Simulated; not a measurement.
# A decomposition energy, worked out: MgZn2O3

Method: DFT PBE, scalar-relativistic, plane waves, PAW. All cells share a 420 eV cutoff and Γ-centred k meshes spaced about 0.3 Å⁻¹ or finer (0.25 for metals, 2π included). No spin polarisation.

Formation energies are uncorrected and refer to the elements' standard structures at the same level (O₂ as a molecule).

Temperature and zero-point effects are left out.

A trial structure of MgZn2O3 (reached from: a cell proposed by chemical analogy; relaxed: space group Cmc2_1 (No. 36), a = 9.847 Å, b = 5.685 Å, c = 5.262 Å) has a formation energy of -1.828 eV/atom. At its composition the lowest mixture among the elements and 18 reference phases computed alike (known compounds that weren't computed, and may change it: Mg21Zn25, Mg4Zn7) consists of these:

| phase | source | ΔE_f (eV/atom) |
| --- | --- | --- |
| MgO (Fm-3m) | Materials Project | -2.685 |
| ZnO (P6_3mc) | COD | -1.424 |

Question: Write the balanced decomposition and find its energy per atom, per formula unit and per mole of formula units.

Answer: Balancing Mg, Zn and O gives MgZn2O3 → MgO + 2 ZnO. The left side holds 6 atoms, and the products take 2/6 (MgO) and 4/6 (ZnO) of them. The mixture therefore lies at 2/6 × (-2.685) + 4/6 × (-1.424) = -1.844 eV/atom. The reaction energy is -1.844 − (-1.828) = -0.016 eV/atom. Times 6 atoms that is -0.096 eV per MgZn2O3, and times 96.485 it is -9 kJ per mole of MgZn2O3. Decomposition is downhill, so the trial structure is unstable against this mixture. A margin this small is within the errors of the functional.
